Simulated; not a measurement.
# Pressure against volume in Cd₃O

It was reached by relaxing an invented guess, and it needn't be the stable form of this composition.

Theory: DFT PBE, scalar-relativistic, plane waves, PAW. Settings of the last relaxation (8-atom cell): 420 eV, 6×6×6 k points, Gaussian smearing of 0.10 eV, no spin polarisation.

```
CELL_PARAMETERS angstrom
5.29227 0.00000 0.00000
-2.64613 4.58324 0.00000
0.00000 0.00000 6.28040
ATOMIC_POSITIONS crystal
Cd 0.34732 0.00000 0.25000
Cd 0.00000 0.34732 0.25000
Cd 0.65268 0.65268 0.25000
Cd 0.65268 0.00000 0.75000
Cd 0.00000 0.65268 0.75000
Cd 0.34732 0.34732 0.75000
O 0.00000 0.00000 0.00000
O 0.00000 0.00000 0.50000
```

The cell was set to several volumes, with shape and atoms relaxed at each where symmetry leaves them free. Pressure is positive in compression, and energies count from the lowest row. No row has a gap on its mesh.

| row | V (Å³/atom) | P (GPa) | ΔE (meV/atom) |
| --- | --- | --- | --- |
| 1 | 16.757 | 10.21 | 64.5 |
| 2 | 17.328 | 6.96 | 34.1 |
| 3 | 17.899 | ? | ? |
| 4 | 18.471 | 1.94 | 3.3 |
| 5 | 19.042 | 0.01 | 0.0 |
| 6 | 19.613 | -1.61 | 3.0 |
| 7 | 20.184 | -2.96 | 11.3 |
| 8 | 20.946 | -4.40 | 29.0 |

Task: Find B = −V·ΔP/ΔV from rows 4 and 6 and from rows 1 and 2, and from the two its slope B′ and its value B0 at zero pressure.

Result: Rows 4 and 6 give −(18.471 + 19.613)/2 × (-1.61 − (1.94))/(19.613 − 18.471) = 59.2 GPa at a mean pressure of 0.16 GPa. Rows 1 and 2 give −(16.757 + 17.328)/2 × (6.96 − (10.21))/(17.328 − 16.757) = 97.0 GPa at a mean pressure of 8.59 GPa. So B′ = (97.0 − 59.2)/(8.59 − (0.16)) = 4.48 and B0 = 59.2 − 4.48 × (0.16) = 58.5 GPa. A third-order Birch–Murnaghan fit to all the energies gives B0 = 58.8 GPa and B′ = 4.8.

Task: Estimate the pressure and energy of row 3.

Result: From row 5, V0 = 19.042 × (1 + (0.01)/58.5) = 19.045 Å³/atom. Murnaghan's form P = (B0/B′)·[(V0/V)^B′ − 1] gives (58.5/4.48) × [(19.045/17.899)^4.48 − 1] = 4.19 GPa; the computed pressure is 4.24 GPa, so the estimate is off by -0.05 GPa. The work of compression from row 4, with the mean of the two pressures, gives ΔE = 3.3 + (4.19 + 1.94)/2 × (18.471 − 17.899)/160.2 × 1000 = 14.2 meV/atom (1 eV/Å³ = 160.2 GPa); the computed value is 14.2 meV/atom.

All volumes keep the k mesh of the relaxed cell. A later test with randomly moved atoms came back to the same energy, though modes that don't fit the test's cell weren't probed.

Cd₃O resists compression increasingly as it shrinks: the modulus climbs from 59.2 GPa near equilibrium to 97.0 GPa in the most compressed interval, and the pressure curve flattens steadily on expansion, with no kink to suggest a structural or electronic transition. The likely cause is short-range repulsion between the filled Cd 4d shells and the oxide ions, which grows faster than the bonding contributions as the atoms approach.

The coordinates show oxygen in face-sharing Cd octahedra stacked along c. Oxide formation takes up only part of the Cd 5s electrons, and the rest can sustain metallic Cd–Cd bonding, in keeping with the absence of a gap. This probably explains why the compound is much softer than rocksalt CdO, where a continuous ionic network carries the load.

The two-interval B′ of 4.48 lies below the fitted 4.8, as expected if B′ itself falls under pressure, while B0 is barely affected. A smooth compression curve doesn't show that Cd₃O would resist decomposition into Cd and CdO.
